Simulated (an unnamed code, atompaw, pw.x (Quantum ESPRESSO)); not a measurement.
**Equation-of-state test of one PAW (atompaw) potential (W)**

```json
{
 "Element": "tungsten",
 "Generator": "atompaw 4.2.0.5",
 "Type": "PAW",
 "Functional": "PBE",
 "Relativity": "scalar-relativistic",
 "Frozen core": "[Kr] 4d10 4f14",
 "Valence charge": "14",
 "Reference configuration": "5s2 5p6 5d4 6s2 6p0",
 "Partial waves": "5s (bound): rc 2.08 bohr; 6s (bound): rc 2.72 bohr; 5p (bound): rc 2.28 bohr; 6p (bound, empty): rc 2.96 bohr; 5d (bound): rc 2.96 bohr; 5d channel at 0.05 Ry: rc 2.96 bohr",
 "Local potential": "bessel scheme, radius 2.52 bohr",
 "Core correction": "smooth core density matched at 2.20 bohr",
 "Augmentation charge": "sinc compensation charge, radius 2.34 bohr; PAW radius 2.96 bohr; waves and projectors: custom polynom gramschmidtortho"
}
```

Crystal test: fcc W in pw.x 7.5, no spin, 14³ k-points, Fermi–Dirac smearing 0.01 Ry, cutoffs 40/400 Ry. The reference is all-electron LAPW (unnamed code) with the same functional, mesh and smearing; V0 and B0 come from Birch–Murnaghan fits to the pressures at five volumes. Errors are pseudo minus all-electron; Δ is the rms difference of the E(V) curves that follow from these fits, minima aligned, over ±6 % about the mean V0. Mesh and smearing are coarse, so the numbers serve the comparison and aren't converged zero-temperature values; the lattice is a test structure that the element need not adopt.

All-electron: a0 = 4.039 Å (V0 = 16.47 Å³/atom), B0 = 280.9 GPa.

Q: How far does the potential miss the all-electron equation of state?

A: mean pressure error (GPa): +5.28; a0 (Å): 4.063; a0 error (%): +0.59; B0 error (%): +1.7; Δ (meV/atom): 18.3. The largest radius (2.96 bohr) exceeds half the bond length (2.70 bohr), so the spheres overlap, which is one possible source of error among others. This is a poor potential for the solid.

| V (Å³/atom) | P all-electron (GPa) | P pseudo (GPa) |
| --- | --- | --- |
| 15.654 | 15.90 | 22.60 |
| 16.066 | 7.42 | 13.30 |
| 16.478 | -0.06 | 5.12 |
| 16.890 | -6.66 | -2.05 |
| 17.302 | -12.47 | -8.43 |

Q: At the middle volume, how do free energy and pressure move when the wave cutoff is lowered (ecutrho held at 400 Ry)?

A:

```json
{"cutoff (Ry)": "18", "shift of F (meV/atom)": "+180.6", "shift of P (GPa)": "-1.25"}
{"cutoff (Ry)": "24", "shift of F (meV/atom)": "+46.3", "shift of P (GPa)": "-2.32"}
{"cutoff (Ry)": "32", "shift of F (meV/atom)": "+5.3", "shift of P (GPa)": "+0.23"}
```

Input at the middle volume:

```
&control
  calculation='scf', prefix='x', pseudo_dir='./', outdir='./tmp', tstress=.true., disk_io='none'
/
&system
  ibrav=0, nat=1, ntyp=1, ecutwfc=40, ecutrho=400, nbnd=15,
  occupations='smearing', smearing='fd', degauss=0.01
/
&electrons
  conv_thr=1e-09, mixing_beta=0.4, electron_maxstep=70
/
ATOMIC_SPECIES
W 1.0 W.UPF
CELL_PARAMETERS angstrom
  0.00000000 2.01972156 2.01972156
  2.01972156 0.00000000 2.01972156
  2.01972156 2.01972156 0.00000000
ATOMIC_POSITIONS crystal
W 0.0000 0.0000 0.0000
K_POINTS automatic
14 14 14 0 0 0
```

```bash
pw.x < W.scf.in > W.scf.out
```

Lines of the output:

```
Message from routine setup:
     using ibrav=0 with symmetry is DISCOURAGED, use correct ibrav instead
     lattice parameter (alat)  =       5.3977  a.u.
     unit-cell volume          =     111.1991 (a.u.)^3
     number of electrons       =        14.00
     number of Kohn-Sham states=           15
     kinetic-energy cutoff     =      40.0000  Ry
     charge density cutoff     =     400.0000  Ry
     scf convergence threshold =      1.0E-09
     Exchange-correlation= SLA PW PBX PBC
     number of k points=   104  Fermi-Dirac smearing, width (Ry)=  0.0100
     iteration #  1     ecut=    40.00 Ry     beta= 0.40
     total energy              =    -760.21647297 Ry
     estimated scf accuracy    <       0.01349544 Ry
     iteration #  2     ecut=    40.00 Ry     beta= 0.40
     total energy              =    -760.20017570 Ry
     estimated scf accuracy    <       0.00488902 Ry
     iteration #  3     ecut=    40.00 Ry     beta= 0.40
     total energy              =    -760.21468559 Ry
     estimated scf accuracy    <       0.00072980 Ry
     iteration #  4     ecut=    40.00 Ry     beta= 0.40
     total energy              =    -760.21238383 Ry
     estimated scf accuracy    <       0.00005995 Ry
     iteration #  5     ecut=    40.00 Ry     beta= 0.40
     total energy              =    -760.21318874 Ry
     estimated scf accuracy    <       0.00000059 Ry
     iteration #  6     ecut=    40.00 Ry     beta= 0.40
     total energy              =    -760.21318873 Ry
     estimated scf accuracy    <       0.00000042 Ry
     iteration #  7     ecut=    40.00 Ry     beta= 0.40
     total energy              =    -760.21318876 Ry
     estimated scf accuracy    <       0.00000001 Ry
     iteration #  8     ecut=    40.00 Ry     beta= 0.40
     total energy              =    -760.21318876 Ry
     estimated scf accuracy    <          2.1E-09 Ry
     iteration #  9     ecut=    40.00 Ry     beta= 0.40
     the Fermi energy is    21.3162 ev
!    total energy              =    -760.21318875 Ry
     estimated scf accuracy    <          2.7E-10 Ry
     smearing contrib. (-TS)   =      -0.00524163 Ry
     convergence has been achieved in   9 iterations
          total   stress  (Ry/bohr**3)                   (kbar)     P=       51.19
     Message from routine punch:
     Nothing written, as per user request (disk_io='none')
```

The 8 pw.x runs together took about 3.7 min on one core of a shared server CPU.
